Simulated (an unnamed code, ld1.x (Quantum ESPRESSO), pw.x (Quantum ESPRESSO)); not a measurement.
**Equation-of-state test of one TM potential (gold (Au))**

ld1.x (Quantum ESPRESSO) 7.5 input, shortened:

```
&input
   title='Au', zed=79., rel=1, dft='PBESOL', iswitch=3,
   config='[Xe] 4f14 5d10 6s0 6p1'
 /
 &inputp
   pseudotype=2, tm=.true., lloc=1,
   nlcc=.true., rcore=1.08
 /
3
6S  1  0   0.00   0.00  2.15  2.15  0.0
5D  3  2  10.00   0.00  1.35  1.35  0.0
6P  2  1   1.00   0.00  3.05  3.05  0.0
 &test
   configts(1)='5d10 6s0 6p1'
 /
```

Atomic tests: cutoffs needed: 60 Ry and 90 Ry (the cutoffs (Ry, on a coarse ladder) from which the occupation-weighted sum of valence levels, in a spherical-Bessel basis at the reference potential, stays within 10 and 1 mRy of its value at 400 Ry); ghost test: no extra level below or beside the all-electron valence levels (s, d, p, f tested) (spherical-Bessel basis up to 400 Ry, 20 bohr box); largest excitation error: -606 meV (all-electron minus pseudo) for 5d8 6s0 6p0, out of 7 test configurations.

Crystal test: bcc Au in pw.x 7.5, no spin, 14³ k-points, Fermi–Dirac smearing 0.01 Ry, cutoffs 110/440 Ry. The lattice is a test structure that the element need not adopt, and mesh and smearing are coarse.

pw.x input:

```
&control
  calculation='scf', prefix='x', pseudo_dir='./', outdir='./tmp', tstress=.true., disk_io='low'
/
&system
  ibrav=0, nat=1, ntyp=1, ecutwfc=110, ecutrho=440, nbnd=13,
  occupations='smearing', smearing='fd', degauss=0.01
/
&electrons
  conv_thr=1e-09, mixing_beta=0.4, electron_maxstep=70
/
ATOMIC_SPECIES
Au 1.0 Au.UPF
CELL_PARAMETERS angstrom
  -1.62136069 1.62136069 1.62136069
  1.62136069 -1.62136069 1.62136069
  1.62136069 1.62136069 -1.62136069
ATOMIC_POSITIONS crystal
Au 0.0000 0.0000 0.0000
K_POINTS automatic
14 14 14 0 0 0
```

```bash
pw.x < Au.scf.in > Au.scf.out
```

Problem. How does the run end?

Solution. It converges; the pressure is 16.15 GPa against -0.10 GPa from all-electron LAPW. The largest radius (3.05 bohr) exceeds half the bond length (2.65 bohr), so the spheres overlap, which is one possible source of error among others. This is a poor potential for the solid. The log shows:

```
     lattice parameter (alat)  =       5.3069  a.u.
     unit-cell volume          =     115.0524 (a.u.)^3
     number of electrons       =        11.00
     number of Kohn-Sham states=           13
     kinetic-energy cutoff     =     110.0000  Ry
     charge density cutoff     =     440.0000  Ry
     scf convergence threshold =      1.0E-09
     Exchange-correlation= PBESOL
     number of k points=   104  Fermi-Dirac smearing, width (Ry)=  0.0100
     iteration #  1     ecut=   110.00 Ry     beta= 0.40
     total energy              =     -88.97845411 Ry
     estimated scf accuracy    <       0.14321811 Ry
     iteration #  2     ecut=   110.00 Ry     beta= 0.40
     total energy              =     -88.99784172 Ry
     estimated scf accuracy    <       0.00330254 Ry
     iteration #  3     ecut=   110.00 Ry     beta= 0.40
     total energy              =     -88.99852517 Ry
     estimated scf accuracy    <       0.00003546 Ry
     iteration #  4     ecut=   110.00 Ry     beta= 0.40
     total energy              =     -88.99852627 Ry
     estimated scf accuracy    <       0.00000156 Ry
     iteration #  5     ecut=   110.00 Ry     beta= 0.40
     total energy              =     -88.99852632 Ry
     estimated scf accuracy    <       0.00000001 Ry
     iteration #  6     ecut=   110.00 Ry     beta= 0.40
     total energy              =     -88.99852632 Ry
     estimated scf accuracy    <          1.2E-09 Ry
     iteration #  7     ecut=   110.00 Ry     beta= 0.40
     the Fermi energy is    15.9275 ev
!    total energy              =     -88.99852632 Ry
     estimated scf accuracy    <          4.4E-11 Ry
     smearing contrib. (-TS)   =      -0.00123263 Ry
     The total energy is F=E-TS. E is the sum of the following terms:
     one-electron contribution =      11.33736413 Ry
     hartree contribution      =       7.49050049 Ry
     xc contribution           =     -35.96522929 Ry
     ewald contribution        =     -71.85992902 Ry
     convergence has been achieved in   7 iterations
          total   stress  (Ry/bohr**3)                   (kbar)     P=      161.49
```

One of the runs behind this took 1.9 s of wall time on one thread of Arm Neoverse V1. The machine was shared with other jobs, which can slow a run.
